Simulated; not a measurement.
Computed with DFT PBE, scalar-relativistic, plane waves, PAW. All cells share a 420 eV cutoff and Γ-centred k meshes spaced about 0.3 Å⁻¹ or finer (0.25 for metals, 2π included). No spin polarisation.

These are static total energies at zero pressure.

Two forms of Zr7Ge were relaxed alike.

A.

```yaml
crystal:
  lattice:
    - [6.31919, 0.00000, 0.00000]
    - [-3.15959, 5.47258, 0.00000]
    - [0.00000, 0.00000, 5.09467]
  atoms:
    - { symbol: Zr, position: [0.16548, 0.33097, 0.00000] }
    - { symbol: Zr, position: [0.16548, 0.83452, 0.00000] }
    - { symbol: Zr, position: [0.66903, 0.83452, 0.00000] }
    - { symbol: Zr, position: [0.98910, 0.49455, 0.50000] }
    - { symbol: Zr, position: [0.50545, 0.49455, 0.50000] }
    - { symbol: Zr, position: [0.50545, 0.01090, 0.50000] }
    - { symbol: Zr, position: [0.00000, 0.00000, 0.50000] }
    - { symbol: Ge, position: [0.66667, 0.33333, 0.00000] }
```

B.

```yaml
crystal:
  lattice:
    - [3.22291, 0.00000, 0.00000]
    - [-1.61145, 2.79112, 0.00000]
    - [0.00000, 0.00000, 20.06068]
  atoms:
    - { symbol: Zr, position: [0.33333, 0.66667, 0.62923] }
    - { symbol: Zr, position: [0.00000, 0.00000, 0.50000] }
    - { symbol: Zr, position: [0.33333, 0.66667, 0.88787] }
    - { symbol: Zr, position: [0.00000, 0.00000, 0.75925] }
    - { symbol: Zr, position: [0.33333, 0.66667, 0.11213] }
    - { symbol: Zr, position: [0.00000, 0.00000, 0.24075] }
    - { symbol: Zr, position: [0.33333, 0.66667, 0.37077] }
    - { symbol: Ge, position: [0.00000, 0.00000, 0.00000] }
```

Task: Which placement of the atoms is lower in energy, and by how much?

Result: A is lower, by 19 meV/atom. The two share one framework of sites and differ in which element sits where. A has Zr and Ge ordered on hcp sites, space group P-6m2 (No. 187), 22.0 Å³/atom and no gap on its mesh; B has Zr and Ge ordered on hcp sites, space group P-6m2 (No. 187), 22.6 Å³/atom and no gap. Counting Zr atoms around Ge (those within 1.25 times the shortest such distance or 1.15 times the sum of covalent radii, 1.27 where that leaves under three), A has Ge 12 and B has Ge 6. In A, Zr on a site of symmetry mm2 is surrounded by 10 Zr at 3.13–3.18 Å and 2 Ge at 3.16 Å; Zr on a second site of symmetry mm2 is surrounded by 10 Zr at 3.06–3.26 Å and 2 Ge at 3.10 Å; Ge is surrounded by 12 Zr at 3.10–3.16 Å; 1 more site not described. In B, Zr on a site of symmetry 3m has 12 Zr at 3.19–3.22 Å; Zr on a site of symmetry -6m2 has 12 Zr at 3.19–3.22 Å; around Ge lie 6 Zr at 2.92 Å and 6 Ge at 3.22 Å; 2 more sites not described. Both come from invented guesses. The lowest form computed isn't among them: it has space group P4/mmm (No. 123), 21.9 Å³/atom and lies 22 meV/atom below the best shown.

For metals, differences of a few meV/atom aren't resolved.

Timing: 10 of the runs behind this (PBE cell relaxation; inputs of 8 atoms) took 14 s to 5.6 min of wall time each (median 41 s), on one thread of Arm Neoverse V1. Launch command: `dft run input.yaml --threads 1 --pin off --max-ram 2560MiB --backend cpu --events-out ev --progress --plain --runs-dir out`. The hosts were shared, and the program was a development build.
